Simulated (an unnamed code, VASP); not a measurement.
## One calculation of TlBr, two programs

```
Tl Br
1.0
     0.00000    3.38793    3.38793
     3.38793    0.00000    3.38793
     3.38793    3.38793    0.00000
Tl Br
1 1
Direct
  0.00000 0.00000 0.00000
  0.50000 0.50000 0.50000
```

The cell comes from a database or a generator and needn't be the stable form of this composition.

Alike in both runs: task single point; functional PBE; k mesh 4 × 4 × 4; occupations gaussian, width 0.05 eV; no spin polarisation.

|  | VASP | unnamed code |
| --- | --- | --- |
| version | VASP 6.6.1 | unnamed code |
| potentials or method | VASP PAW PBE potentials, release 64 (Tl_d, Br) | scalar-relativistic, plane waves, PAW |
| plane-wave cutoff (eV) | 520 | 420 |
| valence electrons in the cell | 20 | 20 |

The unnamed code gave:

- gap on the k mesh at the Fermi level (eV): 2.30
- least direct gap on the mesh (eV): 2.30
- pressure (GPa): 0.0

Problem. What did VASP give for the same quantities?

Solution. gap on the k mesh at the Fermi level (eV): 2.31; least direct gap on the mesh (eV): 2.31; pressure (GPa): 0.0.

Caveats: spin-orbit coupling is left out, which as a rule narrows the gap of such compounds by several tenths of an eV. A k mesh can miss the band edges. Expect the measured gap to be larger: semilocal functionals such as PBE lack the derivative discontinuity.

Time and hardware:

- unnamed code: 1.8 s of wall time on 1 thread of an Arm Neoverse N1, started by `dft run input.yaml --threads 1 --pin off --max-ram 1228MiB --backend cpu --events-out ev --progress --plain --runs-dir out`.

Each time is that of a single run on a host shared with other jobs, which can slow it. A run may also have computed things that aren't shown. The unnamed code was a development build. These times show the scale of the cost.
